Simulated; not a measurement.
**Charge transition levels of K started on a Sn site in chalcopyrite ZnSnP2**

Supercell of 64 atoms (a = 11.244 Å, b = 11.244 Å, c = 11.281 Å, α = 90.00°, β = 90.00°, γ = 90.00°), the single k point (¼, ¼, ¼) without its symmetry partners, the program with PAW and plane waves, without spin–orbit coupling. Each charge state was relaxed with PBEsol; other functionals are single points on PBEsol atoms; where several starts ran, each row takes the lowest. The valence top and gap of the host come from its small cell on a dense mesh, with the band extrema sought between the mesh points, lined up by the mean potential. Energies hold the monopole and alignment terms (assumed dielectric constant 10) and put the Fermi level at the host's valence top.

PBEsol (host gap 0.80 eV):

```
charge  energy less that of q = 0 (eV)  moment (μB)  nearest atoms to the placed atom or the middle of the vacant sites (Å)
    0*                           0.000          1.0                                          P 2.90, P 2.92, P 3.00, P 3.02
    −1                          -0.077  0 (no spin)                                          P 3.00, P 3.00, P 3.04, P 3.05
    −2                           1.077          1.0                                          P 2.84, P 2.84, P 2.91, P 2.97
    −3                           2.152  0 (no spin)                                          P 2.84, P 2.88, P 2.90, P 2.91
```

Question: Where do the PBEsol transition levels lie? A level (q/q′) is [E(q′) − E(q)]/(q − q′).

Answer: Among the charges computed, from the valence top: (0/−1) at -0.08 eV (with a starred state), below the gap; (−1/−3) at 1.11 eV, above the gap. The state −2 is never the lowest among those computed.

r²SCAN (host gap 1.29 eV):

| charge | energy less that of q = 0 (eV) | moment (μB) | nearest atoms to the placed atom or the middle of the vacant sites (Å) |
| --- | --- | --- | --- |
| 0 | 0.000 | 1.0 | P 2.90, P 2.92, P 3.00, P 3.02 |
| −1 | 0.102 | 0 (no spin) | P 3.00, P 3.00, P 3.04, P 3.05 |
| −2 | 1.205 | 1.0 | P 2.84, P 2.84, P 2.91, P 2.97 |
| −3 | 2.463 | 0 (no spin) | P 2.84, P 2.88, P 2.90, P 2.91 |

Question: Where do the r²SCAN transition levels lie? A level (q/q′) is [E(q′) − E(q)]/(q − q′).

Answer: Among the charges computed, from the valence top: (0/−1) at 0.10 eV; (−1/−2) at 1.10 eV; (−2/−3) at 1.26 eV.

* the charge sits partly or wholly in a band of the host, so this cell can't place a level with this state, and a match or miss with it says little.

A level within a few tenths of an eV of an edge may be shallow, or near the edge only because that functional's gap is too small. A cell of this size at one k point can't place a shallow carrier.

By PBEsol the host's top filled band at this k point lies 0.21 eV below the valence top and its lowest empty band 0.35 eV above the conduction edge. A charge in those bands shifts the levels by as much, and the point-charge term doesn't apply to it.

A level outside the gap means that one of its two charge states isn't stable for a Fermi level in the gap, in this cell.

K⁺ in place of Sn⁴⁺ leaves three holes in the phosphorus-derived valence states, so simple electron counting predicts a triple acceptor. The calculation instead favours −1 throughout the PBEsol gap and over most of the r²SCAN gap, so two holes remain uncompensated. Their high filling energy suggests that they don't sit in ordinary valence-like acceptor orbitals. The lattice has probably rearranged, perhaps by forming a P–P bond whose empty antibonding orbital takes up the next two electrons. The shortening of the nearest K–P contacts from 3.00 Å at −1 to 2.84 Å at −2 and −3 fits a structural change on filling, but doesn't identify it.

Both functionals thus put further electron capture high in energy, but neither establishes a deep level well inside the gap. Whether −2 has a stability window of its own also remains open, since PBEsol skips it and r²SCAN gives it only a narrow range close to the conduction edge. The P–P distances in the −1 and −3 structures would test the proposed bond.

Wall times, where recorded: PBEsol single point (5 runs), 0.3 to 8.3 s each on 2 to 8 threads, plus one NVIDIA GB300 GPU for 3 of the runs; r2SCAN single point (9 runs), 0.6 to 11 s each on 2 to 8 threads, plus one NVIDIA GB200 or GB300 GPU for 7 of the runs; PBEsol relaxation (4 runs, 64 atoms), 9.9 to 29 s each on one NVIDIA GB200 GPU, with 8 threads. They ran on 2 to 8 threads of Arm Neoverse V2 (where recorded), plus one NVIDIA GB200 or GB300 GPU for 14 of the runs. Launch command of the longest: `dft run in.yaml --threads 8 --pin off --max-ram 118750MiB --runs-dir r --events-out ev --progress --plain --backend cuda --devices 0, --max-vram 170GiB`. Each time covers all that its run computed. Some machines were shared, and the program was a development build.
